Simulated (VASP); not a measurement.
Crystal: Mg2TiN2.

```
Mg Ti N
1.0
     3.54132    0.00000    0.00000
    -1.77066    3.06687    0.00000
     0.00000    0.00000   11.91596
Mg Ti N
4 2 4
Direct
  0.33333 0.66667 0.61764
  0.66667 0.33333 0.11764
  0.33333 0.66667 0.88236
  0.66667 0.33333 0.38236
  0.00000 0.00000 0.25000
  0.00000 0.00000 0.75000
  0.00000 0.00000 0.00000
  0.00000 0.00000 0.50000
  0.33333 0.66667 0.25000
  0.66667 0.33333 0.75000
```

The cell was built by a generator and needn't be a form met in nature.

* Program: VASP 6.6.1
* Task: relaxation of cell and atoms
* Functional: PBE
* Potentials or basis: VASP PAW PBE potentials, release 64 (Mg, Ti_sv, N)
* Cutoff: 520 eV
* k mesh: 5 × 5 × 2
* Occupations: gaussian, width 0.15 eV
* Spin: no spin polarisation

At the start: pressure -2.9 GPa; volume 12.94 Å³/atom.

Task: How do energy, volume and symmetry change on relaxing?

Result: Over 12 steps the energy falls by 748.7 meV/atom and the volume is 13.85 Å³/atom (+7.0 %); space group P6_3/mmc (No. 194, to 0.05 Å).

Step by step:
| step | energy change (eV) | largest force (eV/Å) | pressure (GPa) | volume (Å³) |
| --- | --- | --- | --- | --- |
| 1 | 0.0000 | 5.3038 | -2.94 | 129.42 |
| 2 | -4.2935 | 2.7870 | -4.68 | 125.00 |
| 3 | -5.3404 | 0.0060 | -1.08 | 121.57 |
| 4 | -5.3455 | 0.1919 | -1.59 | 121.79 |
| 5 | -5.9671 | 0.4700 | 7.47 | 118.47 |
| 6 | -6.0276 | 0.9528 | 14.59 | 116.26 |
| 7 | -6.3151 | 0.9431 | 14.37 | 118.14 |
| 8 | -6.8729 | 0.9236 | 13.84 | 123.36 |
| 9 | -6.1910 | 0.6284 | 17.06 | 132.11 |
| 10 | -6.9249 | 0.9369 | 14.99 | 125.95 |
| 11 | -7.4040 | 0.3539 | 5.30 | 133.70 |
| 12 | -7.4867 | 0.0441 | 0.49 | 138.52 |

Final structure:
```yaml
crystal:
  lattice:
    - [3.30655, 0.00000, 0.00000]
    - [-1.65327, 2.86355, 0.00000]
    - [0.00000, 0.00000, 14.62942]
  atoms:
    - { symbol: Mg, position: [0.33333, 0.66667, 0.56954] }
    - { symbol: Mg, position: [0.66667, 0.33333, 0.06954] }
    - { symbol: Mg, position: [0.33333, 0.66667, 0.93046] }
    - { symbol: Mg, position: [0.66667, 0.33333, 0.43046] }
    - { symbol: Ti, position: [0.00000, 0.00000, 0.25000] }
    - { symbol: Ti, position: [0.00000, 0.00000, 0.75000] }
    - { symbol: N, position: [0.00000, 0.00000, 0.00000] }
    - { symbol: N, position: [0.00000, 0.00000, 0.50000] }
    - { symbol: N, position: [0.33333, 0.66667, 0.25000] }
    - { symbol: N, position: [0.66667, 0.33333, 0.75000] }
```

Caveat: the k mesh is coarse (spacing up to 0.41 Å⁻¹), so the values aren't converged.

Run time: the PBE cell relaxation behind this (10 atoms in its input) took 3.1 min on one MPI rank of Intel Xeon 6975P-C (Granite Rapids). The command was `mpirun -np 1 vasp_std > vasp.out`. The host was shared, so the time is rough.
